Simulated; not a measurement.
## PrTe (zincblende structure)

The computed numbers are results of PBE+U (U_eff = 6 eV on Pr 4f), scalar-relativistic (collinear spin) in a plane-wave PAW code at 420 eV, 8×8×8 k-mesh, Gaussian smearing of 0.05 eV. The datasets are the program's generated set soft_2.

```
Pr Te
1.0
     0.00000    3.76650    3.76650
     3.76650    0.00000    3.76650
     3.76650    3.76650    0.00000
Pr Te
1 1
Direct
  0.00000 0.00000 0.00000
  0.25000 0.25000 0.25000
```

This is a trial structure; measured cells of the compound in the Crystallography Open Database are in space group Fm-3m (rock salt).

Magnetic state: ferromagnetic, site spin moments Pr 2.86 μB.

Which orbitals make up the states within about 0.6 eV of each band edge?

Valence edge: Pr 4f 96 %. Conduction edge: Pr 5d 88 %. Shares are among the projected shells; the gap is 1.22 eV.

Density of states (tetrahedra, averaged over 0.3 eV; states/eV per cell of 2 atoms; energy in eV from the Fermi level; projections on Löwdin-orthogonalised atomic orbitals, summed over sites):

| E | total | Te 5p | Pr 5d up | Pr 5d down | Pr 4f up | Pr 6s |
| --- | --- | --- | --- | --- | --- | --- |
| -3.40 | 0.1 | 0.0 | 0.0 | 0.0 | 0.0 | 0.0 |
| -3.10 | 3.4 | 2.4 | 0.3 | 0.1 | 0.1 | 0.5 |
| -2.80 | 3.2 | 2.3 | 0.1 | 0.3 | 0.0 | 0.4 |
| -2.50 | 7.7 | 5.9 | 0.9 | 0.6 | 0.2 | 0.1 |
| -2.20 | 5.5 | 4.6 | 0.2 | 0.5 | 0.1 | 0.0 |
| -1.90 | 0.0 | 0.0 | 0.0 | 0.0 | 0.0 | 0.0 |
| -1.60 | 0.0 | 0.0 | 0.0 | 0.0 | 0.0 | 0.0 |
| -1.30 | 0.0 | 0.0 | 0.0 | 0.0 | 0.0 | 0.0 |
| -1.00 | 0.7 | 0.0 | 0.0 | 0.0 | 0.7 | 0.0 |
| -0.70 | 9.3 | 0.2 | 0.2 | 0.0 | 8.9 | 0.1 |
| -0.40 | 0.0 | 0.0 | 0.0 | 0.0 | 0.0 | 0.0 |
| -0.10 | 0.0 | 0.0 | 0.0 | 0.0 | 0.0 | 0.0 |
| 0.20 | 0.0 | 0.0 | 0.0 | 0.0 | 0.0 | 0.0 |
| 0.50 | 0.1 | 0.0 | 0.1 | 0.0 | 0.0 | 0.0 |
| 0.80 | 1.1 | 0.0 | 0.9 | 0.0 | 0.0 | 0.0 |
| 1.10 | 2.0 | 0.1 | 0.7 | 0.9 | 0.0 | 0.1 |
| 1.40 | 1.9 | 0.1 | 0.7 | 0.7 | 0.0 | 0.2 |
| 1.70 | 3.0 | 0.2 | 1.8 | 0.6 | 0.0 | 0.2 |
| 2.00 | 4.9 | 0.3 | 1.9 | 1.8 | 0.0 | 0.4 |
| 2.30 | 4.0 | 0.2 | 1.7 | 1.4 | 0.0 | 0.2 |
| 2.60 | 2.2 | 0.1 | 0.2 | 1.6 | 0.0 | 0.1 |
| 2.90 | 2.3 | 0.1 | 0.7 | 0.8 | 0.0 | 0.3 |
| 3.20 | 3.5 | 0.3 | 1.9 | 0.3 | 0.0 | 0.4 |
| 3.50 | 4.5 | 0.5 | 1.4 | 1.4 | 0.0 | 0.5 |
| 3.80 | 4.1 | 0.5 | 0.7 | 1.7 | 0.0 | 0.5 |
| 4.10 | 3.0 | 0.5 | 0.5 | 1.1 | 0.0 | 0.4 |

The gap runs from the occupied 4f levels to the empty 5d band of the same element, so it moves with the U that sets the depth of the f levels.

Open d and f shells can converge to several self-consistent states; this is the one that the run reached. These numbers lack spin–orbit coupling. Site moments are of spin, integrated over atomic spheres. The run holds 1.0 f electrons more on Pr than the trivalent ion has, so it is divalent here. In such compounds it is trivalent as a rule, so this state, and the gap that comes with it, is likely an artefact, and the extra f charge swells the ion. Only parallel moments were tried, so the real magnetic order may be another.

The open shells may stand above their lowest state, and forces and pressures are less sure for it.

The run behind this (2 atoms in its input, 2 SCF iterations) needed 83 s of wall time on 2 threads of Arm Neoverse V2, with a peak memory of 1.1 GiB. Launch command: `dft run input.yaml --threads 2 --pin off --max-ram 2662MiB --backend cpu --events-out ev --progress --plain --runs-dir out`. The host was shared with other jobs. The program was a development build.
